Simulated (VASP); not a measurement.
# ZrS2 in VASP: notebook

One slab, ZrS2, is run at these levels: PBE+D3(BJ); tasks: single point.

Everything below comes from runs of VASP 6.6.1. Logs are shortened: lines on timing, memory, paths and dates and some standing lists are left out, and cuts for length are marked.

## 1. The structure

The cell holds a slab with vacuum, 3 atoms: a = 3.649 Å, b = 3.649 Å, c = 32.000 Å, α = 90.00°, β = 90.00°, γ = 120.00°.

The cell was built by a generator and needn't be a form met in nature.

## 2. Single point, PBE+D3(BJ)

The input, INCAR:

```
SYSTEM = ZrS2
ALGO = Fast
DIPOL = 0.5 0.5 0.500
EDIFF = 1E-6
ENCUT = 520
GGA = PE
IDIPOL = 3
ISIF = 2
ISMEAR = 0
IVDW = 12
LASPH = .True.
LCHARG = .True.
LDIPOL = .True.
LELF = .True.
LREAL = .False.
LVACPOTAV = .True.
LVHAR = .True.
LWAVE = .False.
NBANDS = 19
NELM = 100
PREC = Accurate
SIGMA = 0.02
```

The input, KPOINTS:

```
k-points
0
Gamma
  9 9 1
  0 0 0
```

The input, POSCAR:

```
ZrS2
1.0
    3.6492441831      0.0000000000      0.0000000000
   -1.8246220916      3.1603381672      0.0000000000
    0.0000000000      0.0000000000     32.0000000000
Zr S
1 2
Direct
    0.0000000000      0.0000000000      0.5000000000
    0.3333333333      0.6666666667      0.5455829444
    0.6666666667      0.3333333333      0.4544170556
```

Potentials or basis: VASP PAW PBE potentials, release 64 (Zr_sv, S).

The run is started by

```
cat potpaw_PBE.64/Zr_sv/POTCAR potpaw_PBE.64/S/POTCAR > POTCAR
mpirun -np 1 vasp_std > vasp.out
```

OUTCAR:

```text
SYSTEM = ZrS2
   EDIFF = 1E-6
   ENCUT = 520
   GGA = PE
   ISIF = 2
   ISMEAR = 0
   IVDW = 12
   LASPH = .True.
   LREAL = .False.
   NELM = 100
   PREC = Accurate
 IVDW          = 12

 ion  position               nearest neighbor table
   1  0.000  0.000  0.500-   2 2.56   3 2.56   3 2.56   2 2.56   3 2.56   2 2.56
   2  0.333  0.667  0.546-   1 2.56   1 2.56   1 2.56
   3  0.667  0.333  0.454-   1 2.56   1 2.56   1 2.56

  LATTYP: Found a hexagonal cell.
 ALAT       =     3.6492441831
 C/A-ratio  =     8.7689390993

  Lattice vectors:

 A1 = (   3.6492441831,   0.0000000000,   0.0000000000)
 A2 = (  -1.8246220916,   3.1603381672,   0.0000000000)
 A3 = (   0.0000000000,   0.0000000000,  32.0000000000)

Analysis of symmetry for initial positions (statically):
=====================================================================
 Subroutine PRICEL returns:
 Original cell was already a primitive cell.

 Routine SETGRP: Setting up the symmetry group for a
 hexagonal supercell.

 Subroutine GETGRP returns: Found 12 space group operations
 (whereof 12 operations were pure point group operations)
 out of a pool of 24 trial point group operations.

The static configuration has the point symmetry D_3d.

Analysis of symmetry for dynamics (positions and initial velocities):
=====================================================================
 Subroutine PRICEL returns:
 Original cell was already a primitive cell.

 Routine SETGRP: Setting up the symmetry group for a
 hexagonal supercell.

 Subroutine GETGRP returns: Found 12 space group operations
 (whereof 12 operations were pure point group operations)
 out of a pool of 24 trial point group operations.

The dynamic configuration has the point symmetry D_3d.

 Subroutine INISYM returns: Found 12 space group operations
 (whereof 12 operations are pure point group operations),
 and found     1 'primitive' translations

----------------------------------------------------------------------------------------

                                     Primitive cell

  volume of cell :     369.0511

  direct lattice vectors                    reciprocal lattice vectors
     3.649244183  0.000000000  0.000000000     0.274029347  0.158210917  0.000000000
    -1.824622092  3.160338167  0.000000000     0.000000000  0.316421834  0.000000000
     0.000000000  0.000000000 32.000000000     0.000000000  0.000000000  0.031250000

  length of vectors
     3.649244183  3.649244183 32.000000000     0.316421834  0.316421834  0.031250000

  position of ions in fractional coordinates (direct lattice)
     0.000000000  0.000000000  0.500000000
     0.333333333  0.666666667  0.545582944
     0.666666667  0.333333333  0.454417056

  ion indices of the primitive-cell ions
   primitive index   ion index
                 1           1
                 2           2
                 3           3

----------------------------------------------------------------------------------------

 KPOINTS: k-points

Automatic generation of k-mesh.
 Grid dimensions read from file:
 generate k-points for:    9    9    1

 Generating k-lattice:

  Cartesian coordinates                     Fractional coordinates (reciprocal lattice)
     0.030447705  0.017578991  0.000000000     0.111111111 -0.000000000  0.000000000
     0.000000000  0.035157982  0.000000000     0.000000000  0.111111111  0.000000000
     0.000000000  0.000000000  0.031250000     0.000000000  0.000000000  1.000000000

  Length of vectors
     0.035157982  0.035157982  0.031250000

  Shift w.r.t. Gamma in fractional coordinates (k-lattice)
     0.000000000  0.000000000  0.000000000

 Subroutine IBZKPT returns following result:
 ===========================================

 Found     12 irreducible k-points:

 Following reciprocal coordinates:
            Coordinates               Weight
  0.000000  0.000000  0.000000      1.000000
  0.111111 -0.000000  0.000000      6.000000
  0.222222  0.000000  0.000000      6.000000
  0.333333  0.000000  0.000000      6.000000
  0.444444  0.000000  0.000000      6.000000
  0.111111  0.111111  0.000000      6.000000
  0.222222  0.111111  0.000000     12.000000
  0.333333  0.111111  0.000000     12.000000
  0.444444  0.111111  0.000000      6.000000
  0.222222  0.222222  0.000000      6.000000
  0.333333  0.222222  0.000000     12.000000
  0.333333  0.333333  0.000000      2.000000
   k-points           NKPTS =     12   k-points in BZ     NKDIM =     12   number of bands    NBANDS=     19
   number of dos      NEDOS =    301   number of ions     NIONS =      3
   total plane-waves  NPLWV = 188160
   dimension x,y,z NGX =    28 NGY =   28 NGZ =  240
   dimension x,y,z NGXF=    56 NGYF=   56 NGZF=  480
   ions per type =               1   2
   NGX,Y,Z   is equivalent  to a cutoff of  12.76, 12.76, 12.47 a.u.
   NGXF,Y,Z  is equivalent  to a cutoff of  25.51, 25.51, 24.94 a.u.
 SYSTEM =  ZrS2
   PREC   = accura    normal or accurate (medium, high low for compatibility)
   ISTART =      0    job   : 0-new  1-cont  2-samecut
   ICHARG =      2    charge: 1-file 2-atom 10-const
   ISPIN  =      1    spin polarized calculation?
   LNONCOLLINEAR =      F non collinear calculations
   LSORBIT =      F    spin-orbit coupling
   LASPH  =      T    aspherical Exc in radial PAW
   ENCUT  =  520.0 eV  38.22 Ry    6.18 a.u.   6.79  6.79 59.50*2*pi/ulx,y,z
   NELM   =    100;   NELMIN=  2; NELMDL= -5     # of ELM steps
   EDIFF  = 0.1E-05   stopping-criterion for ELM
   LREAL  =      F    real-space projection
   EDIFFG = 0.1E-04   stopping-criterion for IOM
   NSW    =      0    number of steps for IOM
   IBRION =     -1    ionic relax: 0-MD 1-quasi-New 2-CG
   NFREE  =      0    steps in history (QN), initial steepest desc. (CG)
   ISIF   =      2    stress and relaxation
   ISYM   =      2    0-nonsym 1-usesym 2-fastsym
   POTIM  = 0.5000    time-step for ionic-motion
   TEBEG  =    0.0;   TEEND  =   0.0 temperature during run
   PSTRESS=    0.0 pullay stress
   NELECT =      24.0000    total number of electrons
   NUPDOWN=      -1.0000    fix difference up-down
   EMIN   =  10.00;   EMAX   =-10.00  energy-range for DOS
   EFERMI =   0.00;   METHOD = LEGACY
   ISMEAR =     0;   SIGMA  =   0.02  broadening in eV -4-tet -1-fermi 0-gaus
   EFERMI_NEDOS =   21; number of points for ismear=-14 and -15
   IALGO  =     68    algorithm
   IMIX   =      4    mixing-type and parameters
     AMIX     =   0.40;   BMIX     =  1.00
     AMIX_MAG =   1.60;   BMIX_MAG =  1.00
  volume/ion in A,a.u.               =     123.02       830.16
  Fermi-wavevector in a.u.,A,eV,Ry     =   0.658339  1.244081  5.896909  0.433411
  Thomas-Fermi vector in A             =   1.730130
   LORBIT       =      0    0 simple, 1 ext, 2 COOP (PROOUT), +10 PAW based schemes
   GGA     = PE    functional components
   LHFCALC =     F    Hartree Fock is set to
   AEXX    =    0.0000 exact exchange contribution
   IVDW    =    12    specifies the selected vdW correction
   LEPSILON=     F    determine dielectric tensor
   LRPA    =     F    only Hartree local field effects (RPA)
 non-spin polarized calculation
 RMM-DIIS sequential band-by-band and
 Gauss-broadening in eV      SIGMA  =   0.02
  energy-cutoff  :      520.00
  volume of cell :      369.05
 maximum number of plane-waves:      9980
 NGX is ok and might be reduce to    28
   NGX = 13   NGY = 13   NGZ =119

 number of electron      24.0000001 magnetization

 dipolmoment           0.000000      0.000000     -0.000000 electrons x Angstroem

 Free energy of the ion-electron system (eV)
  ---------------------------------------------------
  ext. energy  EPLUGINS =         0.00000000
  ---------------------------------------------------
  free energy    TOTEN  =       -21.42701862 eV

  energy without entropy =      -21.42701862  energy(sigma->0) =      -21.42701862

 E-fermi :  -4.2341     XC(G=0):  -2.0896

 val. band max:       -4.3800568990   @ k =   0.0000   0.0000   0.0000
 cond. band min:      -3.2538877210   @ k =   0.4444   0.0000   0.0000
 fundamental gap:      1.1261691780
 Fermi energy:        -4.2341026799

 k-point     1 :       0.0000    0.0000    0.0000
  band No.  band energies     occupation
      1     -53.2400      2.00000
      2     -31.3066      2.00000
      3     -31.1470      2.00000
      4     -31.1470      2.00000
      5     -16.8143      2.00000
      6     -15.6665      2.00000
[... 11 lines left out ...]
     18       1.5972      0.00000
     19       1.8911      0.00000

 k-point     2 :       0.1111   -0.0000    0.0000
  band No.  band energies     occupation
      1     -53.2376      2.00000
      2     -31.2995      2.00000
      3     -31.1798      2.00000
      4     -31.1540      2.00000
      5     -16.6881      2.00000
      6     -15.6839      2.00000
[... 11 lines left out ...]
     18       1.5093      0.00000
     19       1.8704      0.00000

 k-point     3 :       0.2222    0.0000    0.0000
  band No.  band energies     occupation
      1     -53.2316      2.00000
      2     -31.2826      2.00000
      3     -31.2608      2.00000
      4     -31.1718      2.00000
      5     -16.3617      2.00000
      6     -15.7202      2.00000
[... 11 lines left out ...]
     18       2.2264      0.00000
     19       2.4669      0.00000

 k-point     4 :       0.3333    0.0000    0.0000
  band No.  band energies     occupation
      1     -53.2248      2.00000
      2     -31.3540      2.00000
      3     -31.2601      2.00000
      4     -31.1919      2.00000
      5     -16.0386      2.00000
      6     -15.6775      2.00000
[... 143 lines left out ...]
     18       3.4833      0.00000
     19       3.5451      0.00000

 k-point    11 :       0.3333    0.2222    0.0000
  band No.  band energies     occupation
      1     -53.2184      2.00000
      2     -31.3769      2.00000
      3     -31.2739      2.00000
      4     -31.2410      2.00000
      5     -15.7710      2.00000
      6     -15.5716      2.00000
[... 11 lines left out ...]
     18       3.5597      0.00000
     19       4.2253      0.00000

 k-point    12 :       0.3333    0.3333    0.0000
  band No.  band energies     occupation
      1     -53.2172      2.00000
      2     -31.3350      2.00000
      3     -31.3350      2.00000
      4     -31.2379      2.00000
      5     -15.6368      2.00000
      6     -15.6368      2.00000
[... 11 lines left out ...]
     18       4.2351      0.00000
     19       4.7151      0.00000

------------------------ aborting loop because EDIFF is reached ----------------------------------------

 vacuum level on the upper side and lower side of the slab       (xc-potential included)        -0.103        -0.103

 Edisp (eV)   -0.73640

 E8    (eV) :    -0.3342

  FORCE on cell =-STRESS in cart. coord.  units (eV):
  Direction    XX          YY          ZZ          XY          YZ          ZX
  --------------------------------------------------------------------------------------
  -------------------------------------------------------------------------------------
  Total      -0.04165    -0.04165    -0.01948     0.00000     0.00000     0.00000
  in kB      -0.18082    -0.18082    -0.08459     0.00000     0.00000     0.00000
  external pressure =       -0.15 kB  Pullay stress =        0.00 kB

 VOLUME and BASIS-vectors are now :
 -----------------------------------------------------------------------------
  energy-cutoff  :      520.00
  volume of cell :      369.05
      direct lattice vectors                 reciprocal lattice vectors
     3.649244183  0.000000000  0.000000000     0.274029347  0.158210917  0.000000000
    -1.824622092  3.160338167  0.000000000     0.000000000  0.316421834  0.000000000
     0.000000000  0.000000000 32.000000000     0.000000000  0.000000000  0.031250000

 POSITION                                       TOTAL-FORCE (eV/Angst)
 -----------------------------------------------------------------------------------
      0.00000      0.00000     16.00000         0.000000      0.000000      0.000000
     -0.00000      2.10689     17.45865        -0.000000      0.000000      0.002613
      1.82462      1.05345     14.54135         0.000000      0.000000     -0.002613
 -----------------------------------------------------------------------------------
    total drift:                               -0.000000     -0.000000      0.000000

  FREE ENERGIE OF THE ION-ELECTRON SYSTEM (eV)
  ---------------------------------------------------
  free  energy   TOTEN  =       -22.1634170883 eV

  energy  without entropy=      -22.1634170883  energy(sigma->0) =      -22.16341709

 vacuum level on the upper side and lower side of the slab         2.013         2.013
```

It took 2.9 min on 1 thread of Intel Xeon Platinum 8488C (Sapphire Rapids), shared host; peak memory 0.49 GiB.

What came out:

```yaml
Free_energy: -22.1634 eV
Band_gap_on_the_k_mesh: 1.13 eV, indirect (least direct gap 1.69 eV)
Dispersion_energy_per_atom: -0.245 eV
Ionisation_potential_of_the_upper_face: 6.39 eV
```

Forces on the atoms (eV/Å):
```
Zr   0.000  0.000  0.000
S    0.000  0.000  0.003
S    0.000  0.000 -0.003
```

Levels at points of the mesh, in eV from the valence-band top:
```
           k point  band 10  band 11  band 12  band 13  band 14  band 15
(0.00, 0.00, 0.00)    -0.88     0.00     0.00     1.69     1.69     2.57
```

## 3. Single point, PBE+D3(BJ)

The input, INCAR:

```
SYSTEM = ZrS2
PREC = Accurate
ENCUT = 520
EDIFF = 1E-7
ISMEAR = 0
SIGMA = 0.02
LREAL = .FALSE.
LASPH = .TRUE.
NELM = 100
ALGO = Normal
ISIF = 2
LWAVE = .FALSE.
LCHARG = .TRUE.
LDIPOL = .TRUE.
IDIPOL = 3
DIPOL = 0.5 0.5 0.500
GGA = PE
IVDW = 12
LELF = .TRUE.
LVHAR = .TRUE.
LVACPOTAV = .TRUE.
NBANDS = 19
```

The input, KPOINTS:

```
Automatic mesh
0
G
  9 9 1
  0 0 0
```

The input, POSCAR:

```
ZrS2
1.0
    3.6526295476      0.0000000000      0.0000000000
   -1.8263147738      3.1632699789      0.0000000000
    0.0000000000      0.0000000000     32.0000000000
Zr S
1 2
Direct
    0.0000000000      0.0000000000      0.5000000000
    0.3333333333      0.6666666667      0.5454957579
    0.6666666667      0.3333333333      0.4545042421
```

Potentials or basis: VASP PAW PBE potentials, release 64 (Zr_sv, S).

The run is started by

```
cat potpaw_PBE.64/Zr_sv/POTCAR potpaw_PBE.64/S/POTCAR > POTCAR
mpirun -np 1 vasp_std > vasp.out
```

Wall time 2.2 min (1 thread of Intel Xeon Platinum 8488C (Sapphire Rapids), shared host); peak memory 0.49 GiB.

It converged, with:

| Item | Value |
| --- | --- |
| Free energy | -22.1633 eV |
| Largest force | 0.016 eV/Å |
| Band gap on the k mesh | 1.14 eV, indirect (least direct gap 1.69 eV) |
| Dispersion energy per atom | -0.245 eV |
| Ionisation potential of the upper face | 6.40 eV |

Forces on the atoms (eV/Å):
```
Zr   0.000  0.000  0.000
S    0.000  0.000  0.016
S    0.000  0.000 -0.016
```

Levels at points of the mesh, in eV from the valence-band top:
| k point | band 8 | band 9 | band 10 | band 11 | band 12 | band 13 | band 14 | band 15 | band 16 | band 17 |
| --- | --- | --- | --- | --- | --- | --- | --- | --- | --- | --- |
| (0.00, 0.00, 0.00) | -2.62 | -2.62 | -0.87 | 0.00 | 0.00 | 1.69 | 1.69 | 2.58 | 5.24 | 5.24 |

Expect the measured gap to be larger: semilocal functionals such as PBE lack the derivative discontinuity.

[end of part 1 of 2]
